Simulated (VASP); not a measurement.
# CdSe (P6_3mc) in VASP: a series of runs, part 3 of 3

VASP 6.6.1. The steps go on from the part before.

## 5. Relaxation of cell and atoms, r2SCAN+D4

This run uses another cell than the first one, of 28.10 Å³/atom.

POSCAR

```
CdSe
1.0
    4.3000000000      0.0000000000      0.0000000000
   -2.1500000000      3.7239092363      0.0000000000
    0.0000000000      0.0000000000      7.0200000000
Cd Se
2 2
Direct
    0.6666666667      0.3333333333      0.5000000000
    0.3333333333      0.6666666667      0.0000000000
    0.6666666667      0.3333333333      0.8850000000
    0.3333333333      0.6666666667      0.3850000000
```

INCAR.step1

```
PREC = Accurate
ENCUT = 600
ISMEAR = -1
SIGMA = 0.05
LREAL = F
LASPH = T
NELM = 100
GGA = PE
ALGO = Normal
EDIFF = 1E-4
LWAVE = T
LCHARG = F
```

INCAR.step2

```
PREC = Accurate
ENCUT = 600
EDIFF = 1E-7
ISMEAR = -1
SIGMA = 0.05
LREAL = F
LASPH = T
NELM = 100
ALGO = Normal
ISIF = 3
LWAVE = F
LCHARG = F
METAGGA = R2SCAN
LMIXTAU = T
IVDW = 13
VDW_S6 = 1.0
VDW_S8 = 0.6018749
VDW_A1 = 0.51559235
VDW_A2 = 5.77342911
IBRION = 2
NSW = 60
EDIFFG = -0.01
ISTART = 1
```

KPOINTS

```
Automatic mesh
0
Gamma
  7 7 4
```

Started as:

```bash
> cat potpaw_PBE.64/Cd/POTCAR potpaw_PBE.64/Se/POTCAR > POTCAR
> cp INCAR.step1 INCAR
> mpirun -np 1 vasp_std > vasp.out
> cp INCAR.step2 INCAR
> mpirun -np 1 vasp_std > vasp.out
```

It took 29 min on 1 thread of Intel Xeon Platinum 8259CL at 2.50GHz (Skylake/Cascade Lake), shared host; peak memory 0.33 GiB.

The run converged. Its results:

```yaml
Free_energy: -72.2937 eV
Relaxed_volume: 28.62 Å³/atom
Relaxed_cell: a = 4.329 Å, b = 4.329 Å, c = 7.055 Å, α = 90.00°, β = 90.00°, γ = 120.00°
Space_group_after_relaxing_to_0.1_Å: P6_3mc (No. 186)
Energy_gained_by_relaxing: 6.7 meV/atom
Ionic_steps: 7
Pressure_after_relaxing: 0.0 GPa
Largest_force_after_relaxing: 0.006 eV/Å
Band_gap_on_the_k_mesh: 1.12 eV
Dispersion_energy_per_atom: -0.116 eV
```

Forces in eV/Å, atoms in the order of the input:
```
Cd   0.000  0.000  0.006
Cd   0.000  0.000  0.006
Se   0.000  0.000 -0.006
Se   0.000  0.000 -0.006
```

Step by step:
| step | energy change (eV) | largest force (eV/Å) | pressure (GPa) | volume (Å³) |
| --- | --- | --- | --- | --- |
| 1 | 0.0000 | 0.2857 | 1.17 | 112.41 |
| 2 | -0.0215 | 0.0448 | -0.54 | 115.76 |
| 3 | -0.0227 | 0.0903 | -0.24 | 115.11 |
| 4 | -0.0243 | 0.0425 | 0.01 | 114.56 |
| 5 | -0.0244 | 0.0275 | 0.09 | 114.40 |
| 6 | -0.0254 | 0.0230 | 0.08 | 114.42 |
| 7 | -0.0269 | 0.0064 | 0.04 | 114.49 |

Final structure:
```
CELL_PARAMETERS angstrom
4.32890 0.00000 0.00000
-2.16445 3.74894 0.00000
0.00000 0.00000 7.05494
ATOMIC_POSITIONS crystal
Cd 0.66667 0.33333 0.50440
Cd 0.33333 0.66667 0.00440
Se 0.66667 0.33333 0.88060
Se 0.33333 0.66667 0.38060
```

Levels at points of the mesh, in eV from the valence-band top:
```csv
k point,band 16,band 17,band 18,band 19,band 20,band 21
"(0.00, 0.00, 0.00)",-0.04,0.00,0.00,1.12,2.64,6.38
"(0.00, 0.00, 0.50)",-0.39,-0.39,-0.39,2.80,2.80,6.28
```

Caveat: the PAW data sets were made with another functional, which shifts forces and pressure a little.

## 6. Single point, PBE, non-collinear spin, zero start, spin-orbit coupling

This run uses another cell than the first one, of 28.10 Å³/atom.

INCAR

```
PREC     = Accurate       # precision mode
ENCUT    = 500            # plane-wave cutoff, eV
EDIFF    = 1E-6           # SCF threshold, eV
ISMEAR   = -1             # smearing method
SIGMA    = 0.1            # smearing width, eV
LREAL    = F              # projectors in reciprocal space
LASPH    = T              # aspherical terms in the spheres
NELM     = 200            # most SCF steps
ALGO     = Normal         # electronic algorithm
ISIF     = 2              # what is computed and relaxed
LWAVE    = F              # write WAVECAR
LCHARG   = F              # write CHGCAR
LNONCOLLINEAR= T              # non-collinear magnetism
MAGMOM   = 0 0 0 0 0 0 0 0 0 0 0 0 # initial moments
LORBIT   = 11             # projections on sites
LSORBIT  = T              # spin-orbit coupling
GGA_COMPAT= F            
LORBMOM  = T            
GGA      = PE             # functional
NBANDS   = 50             # bands
```

KPOINTS

```
Automatic mesh
0
Gamma
  10 10 5
```

POSCAR is that of step 5.

Potentials or basis: VASP PAW PBE potentials, release 64 (Cd, Se).

Started as:

```bash
> cat potpaw_PBE.64/Cd/POTCAR potpaw_PBE.64/Se/POTCAR > POTCAR
> mpirun -np 1 vasp_ncl > vasp.out
```

Run time: 12 min. Hardware: 1 thread of Oxide Virtual Turin-like, shared host; peak memory 0.73 GiB.

Results (log left out):

- Free energy: -11.0036 eV
- Pressure: 3.3 GPa
- Largest force: 0.291 eV/Å
- Net moment: 0.00 μB per cell
- Valence electrons inside the program's atomic spheres: Cd 10.32; Se 3.87

Forces in eV/Å, atoms in the order of the input:
```
Cd   0.000  0.000  0.291
Cd   0.000  0.000  0.291
Se   0.000  0.000 -0.291
Se   0.000  0.000 -0.291
```

Stress tensor (GPa, compression positive):
```
4.02 0.00 0.00
0.00 4.02 0.00
0.00 0.00 1.94
```

Moments on the atoms (μB; x, y, z):
```
Cd  0.00 0.00 0.00
Cd  0.00 0.00 0.00
Se  0.00 0.00 0.00
Se  0.00 0.00 0.00
```

Caveat: the cell stands under pressure.

## 7. Overview

```csv
task,level,spin,cell,k mesh,cutoff (eV),smearing,gap on the mesh (eV),pressure (GPa),relaxed volume (Å³/atom),largest force (eV/Å)
single point,r2SCAN+D4,off,"a = 4.326, b = 4.326, c = 7.045 Å, angles 90.0, 90.0, 120.0°, 4 atoms, atomic positions A",7 × 7 × 4,520,fermi-dirac 0.05 eV,1.12,0.2,-,-
single point,PBE,off,"a = 4.300, b = 4.300, c = 7.020 Å, angles 90.0, 90.0, 120.0°, 4 atoms, atomic positions B",10 × 10 × 5,520,fermi-dirac 0.05 eV,0.70,3.3,-,0.29
relaxation of cell and atoms,PBE+D4,off,"relaxed from a = 4.300, b = 4.300, c = 7.020 Å, angles 90.0, 90.0, 120.0°, 4 atoms, atomic positions B",7 × 7 × 4,600,fermi-dirac 0.05 eV,0.62,0.0,28.72,-
relaxation of cell and atoms,r2SCAN+D4,off,"relaxed from a = 4.300, b = 4.300, c = 7.020 Å, angles 90.0, 90.0, 120.0°, 4 atoms, atomic positions B",7 × 7 × 4,600,fermi-dirac 0.05 eV,1.12,0.0,28.62,0.01
single point,PBE,"non-collinear, zero start, SOC","a = 4.300, b = 4.300, c = 7.020 Å, angles 90.0, 90.0, 120.0°, 4 atoms, atomic positions B",10 × 10 × 5,500,fermi-dirac 0.1 eV,-,3.3,-,0.29
```

Alike in all rows: potentials or basis VASP PAW PBE potentials, release 64 (Cd, Se).

Caveats: the PAW data sets were made with another functional, which shifts forces and pressure a little (at least some runs); the cell stands under pressure (at least some runs); semilocal functionals underestimate gaps, and a narrow one can read as zero (at least some runs).

Absolute energies hang on the potentials; compare differences alone.

## 8. Comparison with measurements

Step 2. A measured gap of CdSe is 1.841 eV (2 K; a printed reference work, data compilation); the calculated 1.12 eV misses it by -0.72 eV. Spin-orbit coupling on Cd, Se is left out. The value is that of r2SCAN+D4, without temperature or zero-point motion.
